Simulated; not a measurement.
All cells below were computed with r2SCAN (plane-wave PAW, no spin polarisation, atoms fixed as given).

Question: Which of them gave these results: no gap, pressure -5.7 GPa, largest force 0.97 eV/Å?
A.
AlGeI (500 eV, 4×4×2 mesh on the cell that ran, as a rule the primitive one, fermi-dirac 0.0761 eV)
```
I Ge Al
1.0
     4.70432   -0.01045    0.01303
    -0.01045    4.68969   -0.02562
     0.02325   -0.04570    8.30158
I Ge Al
2 2 2
Direct
  0.23897 0.29355 0.61073
  0.73888 0.76506 0.38518
  0.23896 0.27069 0.21918
  0.76689 0.77174 0.78315
  0.73959 0.24164 0.01071
  0.25226 0.75839 0.98810
```
B.
KCuF (500 eV, 10×10×4 mesh on the cell that ran, as a rule the primitive one, cold 0.2598 eV)
```
Cu K F
1.0
     2.01205    3.48497    0.00000
    -2.01205    3.48497    0.00000
     0.00000    0.00000    8.97753
Cu K F
2 2 2
Direct
  0.33330 0.33340 0.75000
  0.66660 0.66670 0.25000
  0.00000 0.00000 0.00000
  0.00000 0.00000 0.50000
  0.33330 0.33340 0.25000
  0.66660 0.66670 0.75000
```
C.
HfO (500 eV, 11×11×6 mesh on the cell that ran, as a rule the primitive one, fermi-dirac 0.1 eV)
```cif
data_structure
_symmetry_space_group_name_H-M 'P6_3mc'
_symmetry_Int_Tables_number 186
_cell_length_a 3.4588
_cell_length_b 3.4588
_cell_length_c 5.5367
_cell_angle_alpha 90.000
_cell_angle_beta 90.000
_cell_angle_gamma 120.000
_cell_volume 57.36
loop_
_atom_site_label
_atom_site_type_symbol
_atom_site_symmetry_multiplicity
_atom_site_Wyckoff_symbol
_atom_site_fract_x
_atom_site_fract_y
_atom_site_fract_z
_atom_site_occupancy
Hf1 Hf 2 b 0.33333 0.66667 0.00000 1
O1 O 2 b 0.33333 0.66667 0.38210 1
```

Answer: A. The others gave HfO: no gap, 7.2 GPa; KCuF: no gap, -0.8 GPa.

Origins: AlGeI, a known structure type with other elements, at an estimated volume; HfO, a known structure type with other elements, at an estimated volume; KCuF, a known structure type with other elements, at an estimated volume. Caveats for one or more cells: the k mesh is coarse if the cell is a metal; many states at the Fermi level without spin polarisation, so a magnetic state may lie lower; wide smearing.

Run times: 3 timed runs behind this (inputs of 4 to 6 atoms) took 36 to 83 s of wall time each, on one thread (processor not recorded). The program was a development build.
